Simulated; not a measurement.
**AcSe (CsCl-type structure)**

Level of theory: DFT, PBE, scalar-relativistic, no spin polarisation; plane waves to 600 eV with PAW datasets, Γ-centred 10×10×10 mesh, 0.05 eV Gaussian smearing; PAW files: the program's generated set soft_2.

```
Ac Se
1.0
     3.84738    0.00000    0.00000
     0.00000    3.84738    0.00000
     0.00000    0.00000    3.84738
Ac Se
1 1
Direct
  0.00000 0.00000 0.00000
  0.50000 0.50000 0.50000
```

The cell came from substitution into a structure type; whether the compound takes it is for experiment to say.

The geometry was relaxed with PBE and stays fixed; the gap of the first row includes a band path, the others are on their meshes. A negative pressure means that the level wants a smaller cell.

| level | k-mesh | gap (eV) | P (GPa) | f electrons (Löwdin) | rough cost (core-min) |
| --- | --- | --- | --- | --- | --- |
| PBE | 10×10×10 | metal | 0.0 | 0.47 | – |
| LDA | 10×10×10 | metal | -4.6 | 0.47 | 0.29 |
| PBEsol | 10×10×10 | metal | -3.2 | 0.47 | 0.3 |
| r²SCAN | 10×10×10 | metal | 0.1 | 0.45 | 0.5 |

(1) And under PBE with spin–orbit coupling (10×10×10): gap, pressure?

Answer:

(1) Gap zero (metallic), pressure -0.1 GPa; cost roughly 100 core-seconds.

**Reading the ladder.**

To first order a pressure P at this geometry moves the equilibrium volume by ΔV/V ≈ P/B0, with B0 = 62 GPa from PBE's equation of state: PBEsol −3.16/62.0 = −5.1 %, about 27.0 Å³/atom; LDA −4.60/62.0 = −7.4 %, about 26.4 Å³/atom (from 28.48). These are estimates, not relaxations, and those over 6 % overshoot where the cell shrinks, since it stiffens.

The pressures rise from LDA over PBEsol to PBE. The gradient terms favour an uneven density and so weaken the binding; PBEsol's are smaller than PBE's, and LDA has none.

The cell is a metal with an odd number of electrons, and spin polarisation wasn't tried.

Pressures are a third of the stress tensor's trace; costs are rough, on shared cores.
